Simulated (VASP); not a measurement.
Input of a VASP 6.6.1 run:

File INCAR:

```
PREC = Accurate
ENCUT = 520
EDIFF = 1E-8
ISMEAR = -1
SIGMA = 0.05
LREAL = False
LASPH = True
NELM = 80
ALGO = Normal
ISIF = 2
LWAVE = False
LCHARG = False
GGA = PE
LEFG = True
NBANDS = 11
```

KPOINTS

```
regular mesh
0
Gamma
  13 13 13
```

The input POSCAR:

```
Hf
1.0
    0.0168180128      2.2424017020      2.2424017020
    2.2424017020      0.0168180128      2.2424017020
    2.2592197148      2.2592197148      0.0000000000
Hf
1
Direct
    0.0000000000      0.0000000000      0.0000000000
```

Potentials or basis: VASP PAW PBE potentials, release 64 (Hf_pv).

Run with:

```console
$ cat potpaw_PBE.64/Hf_pv/POTCAR > POTCAR
$ mpirun -np 1 vasp_std > vasp.out
```

**Question.** What does it give for the band gap on the k mesh?

**Answer.** None (metal or under the smearing width).

**Question.** Estimate the pressure.

**Answer.** -0.4 GPa.

Electric field gradients, principal values (V/Å²):
| atom | Vxx | Vyy | Vzz |
| --- | --- | --- | --- |
| 1 Hf | -0.711 | -12.096 | 12.807 |

The run has no spin-orbit coupling, so splittings on Hf are missing.

Run time: the VASP run behind this took 21 s of wall time on one MPI rank of Intel Xeon 6975P-C (Granite Rapids). The host was shared with other jobs, which can slow a run.
